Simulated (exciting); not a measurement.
A run of exciting sodium is set up as follows.

File input.xml:

```xml
<input>
  <title>TiAs</title>
  <structure speciespath="./" tshift="false" cartesian="true">
    <crystal scale="5.7422379689">
      <basevect>0.601208794201 -0.799091975791 0.000000000000</basevect>
      <basevect>0.601208794201 0.799091975791 0.000000000000</basevect>
      <basevect>0.000000000000 0.000000000000 1.165720509440</basevect>
    </crystal>
    <species speciesfile="Ti.xml" rmt="1.9">
      <atom coord="0.000000000000 0.000000000000 0.000000000000"/>
    </species>
    <species speciesfile="As.xml" rmt="1.9">
      <atom coord="3.452283965295 0.000000000000 3.346922285217"/>
    </species>
  </structure>
  <groundstate do="fromscratch" ngridk="9 9 8" rgkmax="8" gmaxvr="20" lmaxapw="10" lmaxmat="10" lmaxvr="8" stype="Gaussian" swidth="0.00367493" nempty="14" ValenceRelativity="iora*" epsengy="1e-05" epspot="1e-05" maxscl="60" outputlevel="normal">
    <libxc exchange="XC_GGA_X_MPW91" correlation="XC_GGA_C_PW91"/>
  </groundstate>
  <properties>
    <chargedensityplot>
      <plot3d>
        <box grid="16 16 18">
          <origin coord="0 0 0"/>
          <point coord="1 0 0"/>
          <point coord="0 1 0"/>
          <point coord="0 0 1"/>
        </box>
      </plot3d>
    </chargedensityplot>
    <elfplot>
      <plot3d>
        <box grid="16 16 18">
          <origin coord="0 0 0"/>
          <point coord="1 0 0"/>
          <point coord="0 1 0"/>
          <point coord="0 0 1"/>
        </box>
      </plot3d>
    </elfplot>
    <exccplot>
      <plot3d>
        <box grid="16 16 18">
          <origin coord="0 0 0"/>
          <point coord="1 0 0"/>
          <point coord="0 1 0"/>
          <point coord="0 0 1"/>
        </box>
      </plot3d>
    </exccplot>
  </properties>
</input>
```

Potentials or basis: all-electron LAPW+lo, shipped species files, valence relativity iora*.

The run is started by

```bash
$ OMP_NUM_THREADS=1 exciting_smp
```

Q: Estimate the band gap on the k mesh.

A: None (metal or under the smearing width).

Q: Estimate the density of states at the Fermi level.

A: 1.57 states/eV per cell.

Time and hardware: the exciting run behind this (2 atoms in its input) took 5.2 min (wall time) on one thread of Arm Neoverse V2. The host was shared, so the time is rough.
